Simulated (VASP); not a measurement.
# MnS: a series over U

Aim: follow the moments and the gap of MnS as U grows. The start is a computed cell from the Materials Project.

Method: PBE, spin-polarised from a ferromagnetic start (one magnetic atom a cell); plane waves and PAW (Mn_pv, S), in the first sound run; inputs show where later runs differ, in VASP 6.6.1.

### Step 1. Starting point

The structure is trigonal, space group R-3m (No. 166). The conventional cell has a = 3.660 Å, b = 3.660 Å, c = 8.913 Å, α = 90.00°, β = 90.00°, γ = 120.00°. Mn has 6 S at 2.58 Å nearest. Nearest to S lie 6 Mn at 2.58 Å. Farther neighbours and most contacts between anions are not listed.

### Step 2. Series over U, U 0, J 0

U penalises partly filled orbitals; repeating the run over U shows how far moments and gap depend on it.

INCAR reads:

```
SYSTEM = MnS
PREC = Accurate
ENCUT = 350
EDIFF = 1E-06
NELM = 150
ISMEAR = 0
SIGMA = 0.05
LREAL = .FALSE.
ALGO = Normal
GGA = PE
NBANDS = 16
ISPIN = 2
MAGMOM = 4 0
LASPH = .TRUE.
LMAXMIX = 4
LORBIT = 11
LWAVE = .FALSE.
LCHARG = .FALSE.
AMIX = 0.2
BMIX = 1E-04
AMIX_MAG = 0.8
BMIX_MAG = 1E-04
NEDOS = 1200
```

POSCAR reads:

```
MnS
1.0
    1.8299960138      1.0565486912      2.9709202777
   -1.8299960138      1.0565486912      2.9709202777
    0.0000000000     -2.1130973823      2.9709202777
Mn S
1 1
Direct
    0.0000000000      0.0000000000      0.0000000000
    0.5000000000      0.5000000000      0.5000000000
```

KPOINTS reads:

```
Automatic mesh
0
Gamma
6 6 6
0 0 0
```

Potentials, in the order of the species: Mn_pv and S (PBE family, release 64).

Launch:

```sh
mpirun -np 1 vasp_std
```

The log of the run:

```text
[banner, memory and clock lines left out]
running    1 mpi-ranks, on    1 nodes
 distrk:  each k-point on    1 cores,    1 groups
 distr:  one band on    1 cores,    1 groups

 POSCAR found type information on POSCAR MnS
 POSCAR found :  2 types and       2 ions
 LDA part: xc-table for (Slater+PW92), standard interpolation
 POSCAR, INCAR and KPOINTS ok, starting setup
 FFT: planning ... GRIDC
 FFT: planning ... GRID_SOFT
 FFT: planning ... GRID
 WAVECAR not read
 entering main loop
       N       E                     dE             d eps       ncg     rms          rms(c)
DAV:   1     0.109625749709E+03    0.10963E+03   -0.88955E+03  2176   0.934E+02
DAV:   2    -0.108390903969E+02   -0.12046E+03   -0.11502E+03  2400   0.274E+02
DAV:   3    -0.151588571067E+02   -0.43198E+01   -0.43051E+01  2456   0.592E+01
DAV:   4    -0.152064151360E+02   -0.47558E-01   -0.47554E-01  2432   0.637E+00
DAV:   5    -0.152073376600E+02   -0.92252E-03   -0.92252E-03  2440   0.888E-01    0.119E+01
DAV:   6    -0.141520758035E+02    0.10553E+01   -0.28354E+00  2192   0.195E+01    0.987E+00
DAV:   7    -0.141121409074E+02    0.39935E-01   -0.54695E-01  2480   0.695E+00    0.737E+00
DAV:   8    -0.141000108924E+02    0.12130E-01   -0.71885E-02  2080   0.309E+00    0.479E+00
DAV:   9    -0.140944800420E+02    0.55309E-02   -0.93993E-03  2424   0.124E+00    0.161E+00
DAV:  10    -0.140946804134E+02   -0.20037E-03   -0.59220E-03  2184   0.100E+00    0.190E-01
DAV:  11    -0.140943785655E+02    0.30185E-03   -0.62034E-04  2288   0.201E-01    0.128E-01
DAV:  12    -0.140943085441E+02    0.70021E-04   -0.33396E-04  2256   0.157E-01    0.887E-02
DAV:  13    -0.140943137880E+02   -0.52439E-05   -0.35716E-05  2248   0.422E-02    0.553E-02
DAV:  14    -0.140943185460E+02   -0.47580E-05   -0.45380E-06  2224   0.206E-02    0.314E-02
DAV:  15    -0.140943204426E+02   -0.18966E-05   -0.35389E-06  1912   0.142E-02    0.381E-03
DAV:  16    -0.140943204654E+02   -0.22726E-07   -0.20911E-07  1136   0.374E-03
   1 F= -.14094320E+02 E0= -.14093826E+02  d E =-.989020E-03  mag=     4.6383
```

The job ended after 9.6 s (1 MPI rank of Intel Xeon 6975P-C (Granite Rapids), shared host; peak memory 0.15 GiB).

Lines that name or quote the potential files are left out of all logs, and their timing lines are given in words.

Parts of OUTCAR (step 2):

```text
ion  position               nearest neighbor table
   1  0.000  0.000  0.000-   2 2.58   2 2.58   2 2.58   2 2.58   2 2.58   2 2.58
   2  0.500  0.500  0.500-   1 2.58   1 2.58   1 2.58   1 2.58   1 2.58   1 2.58

  LATTYP: Found a trigonal (rhomboedric) cell.
 ALAT       =     3.6457575130
 COS(alpha) =     0.4960879726

 Subroutine GETGRP returns: Found 12 space group operations
 (whereof 12 operations were pure point group operations)

The static configuration has the point symmetry D_3d.

 Found     32 irreducible k-points:

   k-points           NKPTS =     32   k-points in BZ     NKDIM =     32   number of bands    NBANDS=     16

   dimension x,y,z NGX =    24 NGY =   24 NGZ =   24
   dimension x,y,z NGXF=    48 NGYF=   48 NGZF=   48

   ENCUT  =  350.0 eV  25.72 Ry    5.07 a.u.   5.56  5.56  5.56*2*pi/ulx,y,z

   NELECT =      19.0000    total number of electrons

 k-points in reciprocal lattice and weights: Automatic mesh
   0.00000000  0.00000000  0.00000000       0.005
   0.16666667 -0.00000000 -0.00000000       0.028
   0.33333333  0.00000000 -0.00000000       0.028
   0.50000000  0.00000000 -0.00000000       0.014
   0.16666667  0.16666667 -0.00000000       0.028
   0.33333333  0.16666667  0.00000000       0.056
   0.50000000  0.16666667  0.00000000       0.056
  -0.33333333  0.16666667  0.00000000       0.056
  -0.16666667  0.16666667  0.00000000       0.028
[...]
-0.33333333  0.50000000  0.33333333       0.028
   0.50000000  0.50000000  0.50000000       0.005

 average (electrostatic) potential at core
       1 -68.2813       2 -85.1134

 E-fermi :   6.9666

 spin component 1
 k-point     1 :       0.0000    0.0000    0.0000
  band No.  band energies     occupation
    ...
      8       3.6430      1.00000
      9       3.6430      1.00000
     10       4.9956      1.00000
     11       4.9956      1.00000
     12       5.0442      1.00000
     13       8.8152      0.00000
     14      15.5440      0.00000
     15      15.5440      0.00000
     16      15.6261      0.00000

 k-point     2 :       0.1667   -0.0000   -0.0000
  band No.  band energies     occupation
    ...
      8       3.6806      1.00000
      9       3.6888      1.00000
     10       4.3566      1.00000
     11       5.8139      1.00000
     12       5.8378      1.00000
     13      10.1755      0.00000
     14      14.0728      0.00000
     15      15.0994      0.00000
     16      15.1582      0.00000

 k-point     3 :       0.3333    0.0000   -0.0000
  band No.  band energies     occupation
    ...
      8       3.9453      1.00000
      9       3.9545      1.00000
     10       4.3664      1.00000
     11       6.8984      0.97328
     12       6.9034      0.96316
     13      10.3324      0.00000
     14      13.2072      0.00000
     15      13.2569      0.00000
     16      14.6752      0.00000

 k-point     4 :       0.5000    0.0000   -0.0000
  band No.  band energies     occupation
    ...
      6       1.9625      1.00000
      7       1.9885      1.00000
      8       4.0875      1.00000
      9       4.0970      1.00000
     10       4.4778      1.00000
     11       7.4032      0.00000
     12       7.4090      0.00000
     13       9.7746      0.00000
     14      12.3146      0.00000
     15      12.3695      0.00000
    ...

 k-point     5 :       0.1667    0.1667   -0.0000
  band No.  band energies     occupation
    ...
      8       3.4033      1.00000
      9       3.7082      1.00000
     10       5.0620      1.00000
     11       5.0879      1.00000
     12       5.3053      1.00000
     13      10.8897      0.00000
     14      13.9333      0.00000
     15      13.9863      0.00000
     16      15.5047      0.00000

 k-point     6 :       0.3333    0.1667    0.0000
  band No.  band energies     occupation
    ...
      8       3.6473      1.00000
      9       3.9776      1.00000
     10       4.4845      1.00000
     11       5.5687      1.00000
     12       6.2896      1.00000
     13      11.1723      0.00000
     14      12.4231      0.00000
     15      13.8382      0.00000
     16      15.0113      0.00000

  Total       -0.4838674     -0.4838674     -0.3848548      0.0000000     -0.0000000     -0.0000000
  in kB      -22.4933977    -22.4933977    -17.8906297      0.0000000     -0.0000000     -0.0000000
  external PRESSURE =     -20.9591417 kB  Pullay stress =       0.0000000 kB

  energy-cutoff  :      350.00
  volume of cell :       34.47
      direct lattice vectors                 reciprocal lattice vectors
     1.829996014  1.056548691  2.970920278     0.273224639  0.157746319  0.112198680
    -1.829996014  1.056548691  2.970920278    -0.273224639  0.157746319  0.112198680
     0.000000000 -2.113097382  2.970920278     0.000000000 -0.315492638  0.112198680

 POSITION                                       TOTAL-FORCE (eV/Angst)
 -----------------------------------------------------------------------------------
      0.00000      0.00000      0.00000         0.000000      0.000000     -0.000000
      0.00000      0.00000      4.45638        -0.000000     -0.000000      0.000000
 -----------------------------------------------------------------------------------
    total drift:                               -0.000000     -0.000000     -0.000000

  FREE ENERGIE OF THE ION-ELECTRON SYSTEM (eV)
  ---------------------------------------------------
  free  energy   TOTEN  =       -14.0943204654 eV

  energy  without entropy=      -14.0933314452  energy(sigma->0) =      -14.09382596

 total charge
# of ion       s       p       d       tot
------------------------------------------
    1        0.219   6.170   4.938  11.326
    2        1.328   2.402   0.000   3.730
--------------------------------------------------
tot          1.547   8.571   4.938  15.056

 magnetization (x)
# of ion       s       p       d       tot
------------------------------------------
    1        0.051   0.040   4.112   4.204
    2        0.027   0.071   0.000   0.098
--------------------------------------------------
tot          0.078   0.112   4.112   4.302

[... 6 further parts left out ...]
```

The cell holds one magnetic atom, so no antiferromagnetic order fits into it. The k-mesh is coarse for a metal.

This step gave:

```yaml
electronic_cycles: 16
electrons: 19
free_energy_toten: -14.09 eV
energy_at_zero_smearing: -14.09 eV
fermi_energy: 6.967 eV
moment_of_the_cell_from_the_last_line_of_the_log: 4.638 μB
labelled_metallic_from_the_levels_on_this_mesh: yes
```

Spin moment in the PAW sphere by atom:

| atom | spin moment in the PAW sphere (μB) |
| --- | --- |
| Mn1 | 4.20 |
| S2 | 0.10 |

Energy at zero smearing: -14.09383 eV.

### Step 3. Series over U, U 1, J 0

This step: PBE, DFT+U (Mn d 1 eV), spin-polarised from a ferromagnetic start (one magnetic atom a cell); plane waves and PAW (Mn_pv, S) (VASP 6.6.1).

INCAR, as its differences from that of step 2:

```diff
@@ -13,2 +13,8 @@
 MAGMOM = 4 0
+LDAU = .TRUE.
+LDAUTYPE = 2
+LDAUL = 2 -1
+LDAUU = 1 0
+LDAUJ = 0 0
+LDAUPRINT = 1
 LASPH = .TRUE.
```

POSCAR is that of step 2.

KPOINTS is that of step 2.

Launch:

```sh
mpirun -np 1 vasp_std
```

The log of the run:

```text
[... set-up lines as in an earlier step ...]
 entering main loop
       N       E                     dE             d eps       ncg     rms          rms(c)
DAV:   1     0.110593458649E+03    0.11059E+03   -0.89001E+03  2176   0.934E+02
DAV:   2    -0.100861802033E+02   -0.12068E+03   -0.11512E+03  2392   0.274E+02
DAV:   3    -0.144102696932E+02   -0.43241E+01   -0.43106E+01  2456   0.594E+01
DAV:   4    -0.144576600704E+02   -0.47390E-01   -0.47387E-01  2440   0.636E+00
DAV:   5    -0.144585769041E+02   -0.91683E-03   -0.91683E-03  2440   0.884E-01    0.120E+01
DAV:   6    -0.137767262830E+02    0.68185E+00   -0.28669E+00  2208   0.192E+01    0.100E+01
DAV:   7    -0.137375033689E+02    0.39223E-01   -0.65872E-01  2592   0.805E+00    0.782E+00
DAV:   8    -0.137234649169E+02    0.14038E-01   -0.93306E-02  2080   0.315E+00    0.487E+00
DAV:   9    -0.137202329869E+02    0.32319E-02   -0.81106E-03  2408   0.105E+00    0.209E+00
DAV:  10    -0.137205546990E+02   -0.32171E-03   -0.59901E-03  2112   0.966E-01    0.265E-01
DAV:  11    -0.137198577292E+02    0.69697E-03   -0.14461E-03  2248   0.290E-01    0.185E-01
DAV:  12    -0.137199152477E+02   -0.57519E-04   -0.35767E-04  2208   0.178E-01    0.131E-01
DAV:  13    -0.137199322366E+02   -0.16989E-04   -0.16318E-05  2232   0.304E-02    0.101E-01
DAV:  14    -0.137199576705E+02   -0.25434E-04   -0.27497E-05  2464   0.463E-02    0.539E-02
DAV:  15    -0.137199610899E+02   -0.34194E-05   -0.68421E-06  2408   0.199E-02    0.193E-02
DAV:  16    -0.137199607766E+02    0.31333E-06   -0.51966E-07  1168   0.852E-03
   1 F= -.13719961E+02 E0= -.13718528E+02  d E =-.286579E-02  mag=     4.7738
```

Run time: 9.8 s. Hardware: 1 MPI rank; peak memory 0.15 GiB.

OUTCAR, selected parts (step 3):

```text
The static configuration has the point symmetry D_3d.

 Found     32 irreducible k-points:

   NELECT =      19.0000    total number of electrons

atom =   1  type =  1  l = 2

 onsite density matrix

spin component  1

  0.9197  0.0000 -0.0000 -0.0002  0.0000
  0.0000  0.9199  0.0000  0.0000 -0.0002
 -0.0000  0.0000  0.9196  0.0000 -0.0000
 -0.0002  0.0000  0.0000  0.9199 -0.0000
  0.0000 -0.0002 -0.0000 -0.0000  0.9197

spin component  2

  0.0646  0.0000  0.0000 -0.0284 -0.0000
  0.0000  0.0844  0.0000  0.0000 -0.0284
  0.0000  0.0000  0.0446  0.0000 -0.0000
 -0.0284  0.0000  0.0000  0.0844 -0.0000
 -0.0000 -0.0284 -0.0000 -0.0000  0.0646

 occupancies and eigenvectors

  o =  0.0444  v =  0.0000  0.0000  0.0000  0.0000  0.0000  0.0000 -0.5795 -0.0000  0.0000 -0.8150      0.0000  0.0000  0.0000  0.0000  0.0000  0.0000  0.0000  0.0000  0.0000  0.0000
  o =  0.0444  v =  0.0000  0.0000  0.0000  0.0000  0.0000  0.8150  0.0000 -0.0000  0.5795  0.0000      0.0000  0.0000  0.0000  0.0000  0.0000  0.0000  0.0000  0.0000  0.0000  0.0000
  o =  0.0446  v =  0.0000  0.0000  0.0000  0.0000  0.0000 -0.0000  0.0000 -1.0000 -0.0000  0.0000      0.0000  0.0000  0.0000  0.0000  0.0000  0.0000  0.0000  0.0000  0.0000  0.0000
  o =  0.1046  v =  0.0000  0.0000  0.0000  0.0000  0.0000  0.5795  0.0000  0.0000 -0.8150 -0.0000      0.0000  0.0000  0.0000  0.0000  0.0000  0.0000  0.0000  0.0000  0.0000  0.0000
  o =  0.1046  v =  0.0000  0.0000  0.0000  0.0000  0.0000  0.0000 -0.8150 -0.0000 -0.0000  0.5795      0.0000  0.0000  0.0000  0.0000  0.0000  0.0000  0.0000  0.0000  0.0000  0.0000
  o =  0.9196  v =  0.0000 -0.0000 -1.0000  0.0000 -0.0000  0.0000  0.0000  0.0000  0.0000  0.0000      0.0000  0.0000  0.0000  0.0000  0.0000  0.0000  0.0000  0.0000  0.0000  0.0000
  o =  0.9196  v = -0.0000  0.5286 -0.0000 -0.0000  0.8489  0.0000  0.0000  0.0000  0.0000  0.0000      0.0000  0.0000  0.0000  0.0000  0.0000  0.0000  0.0000  0.0000  0.0000  0.0000
  o =  0.9196  v = -0.8489 -0.0000  0.0000 -0.5286 -0.0000  0.0000  0.0000  0.0000  0.0000  0.0000      0.0000  0.0000  0.0000  0.0000  0.0000  0.0000  0.0000  0.0000  0.0000  0.0000
  o =  0.9200  v = -0.0000 -0.8489 -0.0000  0.0001  0.5286  0.0000  0.0000  0.0000  0.0000  0.0000      0.0000  0.0000  0.0000  0.0000  0.0000  0.0000  0.0000  0.0000  0.0000  0.0000
  o =  0.9200  v = -0.5286  0.0001  0.0000  0.8489 -0.0000  0.0000  0.0000  0.0000  0.0000  0.0000      0.0000  0.0000  0.0000  0.0000  0.0000  0.0000  0.0000  0.0000  0.0000  0.0000

 E-fermi :   7.0536

 spin component 1
 k-point     1 :       0.0000    0.0000    0.0000
  band No.  band energies     occupation
    ...
      8       3.1901      1.00000
      9       3.1901      1.00000
     10       5.0683      1.00000
     11       5.0683      1.00000
     12       5.1177      1.00000
     13       8.8385      0.00000
     14      15.4732      0.00000
     15      15.4732      0.00000
     16      15.5567      0.00000

 k-point     2 :       0.1667   -0.0000   -0.0000
  band No.  band energies     occupation
    ...
      8       3.2299      1.00000
      9       3.2362      1.00000
     10       4.1614      1.00000
     11       5.7460      1.00000
     12       5.7731      1.00000
     13      10.1995      0.00000
     14      14.0407      0.00000
     15      15.0586      0.00000
     16      15.1169      0.00000

 k-point     3 :       0.3333    0.0000   -0.0000
  band No.  band energies     occupation
    ...
      8       3.4782      1.00000
      9       3.4857      1.00000
     10       3.9828      1.00000
     11       6.7474      1.00000
     12       6.7545      1.00000
     13      10.3323      0.00000
     14      13.1960      0.00000
     15      13.2447      0.00000
     16      14.7036      0.00000

 k-point     4 :       0.5000    0.0000   -0.0000
  band No.  band energies     occupation
    ...
      6       1.7155      1.00000
      7       1.7406      1.00000
      8       3.6109      1.00000
      9       3.6187      1.00000
     10       4.0562      1.00000
     11       7.2227      0.00000
     12       7.2265      0.00000
     13       9.7898      0.00000
     14      12.3223      0.00000
     15      12.3760      0.00000
    ...

  Total        0.1043502      0.1043502      0.2034139      0.0000000      0.0000000      0.0000000
  in kB        4.8508957      4.8508957      9.4560391      0.0000000      0.0000000      0.0000000
  external PRESSURE =       6.3859435 kB  Pullay stress =       0.0000000 kB

 POSITION                                       TOTAL-FORCE (eV/Angst)
 -----------------------------------------------------------------------------------
      0.00000      0.00000      0.00000        -0.000000     -0.000000     -0.000000
      0.00000      0.00000      4.45638         0.000000      0.000000      0.000000
 -----------------------------------------------------------------------------------
    total drift:                               -0.000000     -0.000000     -0.000000

  FREE ENERGIE OF THE ION-ELECTRON SYSTEM (eV)
  ---------------------------------------------------
  free  energy   TOTEN  =       -13.7199607766 eV

  energy  without entropy=      -13.7170949893  energy(sigma->0) =      -13.71852788

 total charge
# of ion       s       p       d       tot
------------------------------------------
    1        0.221   6.173   4.923  11.316
    2        1.326   2.425   0.000   3.750
--------------------------------------------------
tot          1.546   8.597   4.923  15.066

 magnetization (x)
# of ion       s       p       d       tot
------------------------------------------
    1        0.051   0.040   4.248   4.339
    2        0.026   0.076   0.000   0.101
--------------------------------------------------
tot          0.076   0.116   4.248   4.441

[... 8 parts as in an earlier step ...]

[... 9 further parts left out ...]
```

This step gave:

```
free energy (TOTEN)                               : -13.72 eV
energy at zero smearing                           : -13.72 eV
Fermi energy                                      : 7.054 eV
moment of the cell, from the last line of the log : 4.774 μB
```

Spin moment in the PAW sphere by atom:

| atom | spin moment in the PAW sphere (μB) |
| --- | --- |
| Mn1 | 4.34 |
| S2 | 0.10 |

Energy at zero smearing: -13.71853 eV.

The run ends at a pressure of 0.64 GPa.

### Step 4. Series over U, U 3, J 0

This step: PBE, DFT+U (Mn d 3 eV), spin-polarised from a ferromagnetic start (one magnetic atom a cell); plane waves and PAW (Mn_pv, S) (VASP 6.6.1).

INCAR, as its differences from that of step 3:

```diff
@@ -16,3 +16,3 @@
 LDAUL = 2 -1
-LDAUU = 1 0
+LDAUU = 3 0
 LDAUJ = 0 0
```

POSCAR is that of step 3.

KPOINTS is that of step 3.

Launch:

```sh
mpirun -np 1 vasp_std
```

The log of the run:

```text
[... set-up lines as in an earlier step ...]
 entering main loop
       N       E                     dE             d eps       ncg     rms          rms(c)
DAV:   1     0.113641247052E+03    0.11364E+03   -0.88959E+03  2168   0.934E+02
DAV:   2    -0.856105998109E+01   -0.12220E+03   -0.11651E+03  2392   0.275E+02
DAV:   3    -0.129406416687E+02   -0.43796E+01   -0.43669E+01  2456   0.599E+01
DAV:   4    -0.129885258710E+02   -0.47884E-01   -0.47881E-01  2424   0.639E+00
[...]
DAV:  13    -0.131522419768E+02   -0.87760E-05   -0.24072E-05  2376   0.359E-02    0.733E-02
DAV:  14    -0.131522560379E+02   -0.14061E-04   -0.12260E-05  2192   0.293E-02    0.341E-02
DAV:  15    -0.131522559631E+02    0.74772E-07   -0.19546E-06  2272   0.108E-02
   1 F= -.13152256E+02 E0= -.13151958E+02  d E =-.595727E-03  mag=     4.9800
```

It took 9.2 s on 1 MPI rank; peak memory 0.15 GiB.

From OUTCAR (step 4):

```text
  Total        1.1224923      1.1224923      1.2283659      0.0000000      0.0000000     -0.0000000
  in kB       52.1809584     52.1809584     57.1026718      0.0000000      0.0000000     -0.0000000
  external PRESSURE =      53.8215295 kB  Pullay stress =       0.0000000 kB

 POSITION                                       TOTAL-FORCE (eV/Angst)
 -----------------------------------------------------------------------------------
      0.00000      0.00000      0.00000        -0.000000      0.000000      0.000000
      0.00000      0.00000      4.45638         0.000000      0.000000     -0.000000
 -----------------------------------------------------------------------------------
    total drift:                               -0.000000     -0.000000     -0.000000

  FREE ENERGIE OF THE ION-ELECTRON SYSTEM (eV)
  ---------------------------------------------------
  free  energy   TOTEN  =       -13.1522559631 eV

  energy  without entropy=      -13.1516602363  energy(sigma->0) =      -13.15195810

 magnetization (x)
# of ion       s       p       d       tot
------------------------------------------
    1        0.050   0.040   4.446   4.536
    2        0.023   0.081   0.000   0.104
--------------------------------------------------
tot          0.073   0.122   4.446   4.641

[... 2 parts as in an earlier step ...]

[... 1 further part left out ...]
[key lines of the parts left out:]
E-fermi :   6.9340
```

Spin moment in the PAW sphere by atom:

| atom | spin moment in the PAW sphere (μB) |
| --- | --- |
| Mn1 | 4.54 |
| S2 | 0.10 |

Energy at zero smearing: -13.15196 eV.

The run ends at a pressure of 5.38 GPa.

(Part 1 of 2 ends here.)

[Lines on the potential files, build, host, timing and source positions are cut from VASP's logs without a mark.]

[Logs are printed without paths, hosts, clocks, repeated set-up lines and the standing remarks that a program may print on its own settings, such as how far it seeks lower states.]

[Hosts, paths, dates, database ids (printed as entryN), source tags and the programs' standing remarks are cut or masked in the printed files.]

[In band tables of VASP the shares of atoms and orbitals are scaled to a sum of 1 inside the atoms' spheres.]

[Runs that stopped without an error message from VASP are left out.]
